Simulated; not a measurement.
# Strain and the gap of BeBr2 (fluorite)

Fluorite BeBr2, relaxed with r2SCAN in a PAW code. Space group Fm-3m (No. 225), cubic; a = 6.477 Å in the conventional setting, 22.64 Å³ an atom. Be has 8 Br at 2.80 Å; Br has 4 Be at 2.80 Å.

The axes x, y and z are those of this cell:
```
Be Br
1.0
     0.00000    3.23828    3.23828
     3.23828    0.00000    3.23828
     3.23828    3.23828    0.00000
Be Br
1 2
Direct
  0.00000 0.00000 0.00000
  0.25000 0.25000 0.25000
  0.75000 0.75000 0.75000
```

Unstrained: With r2SCAN the valence top lies at X and the conduction bottom at Γ, 0.814 eV higher; the smallest vertical gap, at X, is 1.354 eV. The HSE06 gap is indirect, 1.079 eV (X to Γ), below the direct gap of 1.790 eV at X. Meshes: r2SCAN 8×8×8, HSE06 6×6×6. Strains are changes of length per length. After each strain the atoms were relaxed again with r2SCAN within the symmetry that the strain leaves, so tilts or polar shifts that break it weren't tested; points keep the names that they have in the unstrained zone. One strained cell lies below the unstrained one, which is therefore a saddle: all changes count from an unstable reference. These are computed values for a spin-unpolarised cell that may be hypothetical; none is a measurement.

Changes of the least gap in eV (an overlap counts as a negative gap):
```json
{"strain": "epitaxial +2.0 % in the xy plane, free normal strain +0.28 %", "volume change (%)": "+4.3", "space group": "I4/mmm", "r2SCAN": "-0.217", "HSE06": "-0.215", "energy rise, r2SCAN (meV/atom)": "8.7"}
{"strain": "uniaxial +1.0 % along x", "volume change (%)": "+1.0", "space group": "I4/mmm", "r2SCAN": "-0.059", "HSE06": "-0.059", "energy rise, r2SCAN (meV/atom)": "1.2"}
{"strain": "uniaxial +2.5 % along [111]", "volume change (%)": "+2.5", "space group": "R-3m", "r2SCAN": "-0.037", "HSE06": "-0.037", "energy rise, r2SCAN (meV/atom)": "-1.9"}
{"strain": "isotropic +3.0 % on every length", "volume change (%)": "+9.3", "space group": "Fm-3m", "r2SCAN": "-0.208", "HSE06": "-0.208", "energy rise, r2SCAN (meV/atom)": "26.3"}
{"strain": "isotropic -3.0 % on every length", "volume change (%)": "-8.7", "space group": "Fm-3m", "r2SCAN": "+0.237", "HSE06": "+0.238", "energy rise, r2SCAN (meV/atom)": "32.3"}
```

Epitaxial +2.0 % in the xy plane, free normal strain +0.28 %. HSE06: the gap goes from 1.079 to 0.864 eV (-0.215 eV); the X points, equivalent before, split by 159 meV, and the valence top lies at those like (1/2, 1/2, 0). Stress change with r2SCAN, compression positive: xx -2.92, yy -2.92, zz +0.03 GPa.

Uniaxial +1.0 % along x, other directions held. HSE06: the gap goes from 1.079 to 1.020 eV (-0.059 eV). Stress change with r2SCAN, compression positive: xx -1.71, yy +0.13, zz +0.13 GPa.

Uniaxial +2.5 % along [111], other directions held. HSE06: the gap goes from 1.079 to 1.042 eV (-0.037 eV). Stress change with r2SCAN, compression positive: xx -1.18, yy -1.18, zz -1.18, xy +1.10, xz +1.10, yz +1.10 GPa.

Isotropic +3.0 % on every length. HSE06: the gap goes from 1.079 to 0.871 eV (-0.208 eV). Stress change with r2SCAN, compression positive: xx -3.70, yy -3.70, zz -3.70 GPa. For HSE06, dE_g/d ln V = -2.3 eV over this step.

Isotropic -3.0 % on every length. HSE06: the gap goes from 1.079 to 1.317 eV (+0.238 eV). Stress change with r2SCAN, compression positive: xx +5.69, yy +5.69, zz +5.69 GPa. For HSE06, dE_g/d ln V = -2.6 eV over this step.

Spin-orbit coupling is left out.

The meshes of the hybrids are coarse, so their gaps aren't converged to the digits shown.

Wall-clock times with 3 atoms in the input: r2SCAN single point (6 runs), 5.1 to 11 s each; HSE06 single point (6 runs), 97 s to 2.4 min each. They ran on 2 threads of Arm Neoverse N1. Launch command: `dft run input.yaml --threads 2 --pin off --max-ram 2211MiB --backend cpu --events-out ev --progress --plain --runs-dir out`. This isn't a like-for-like benchmark. The hosts were shared with other jobs. The program was a development build.
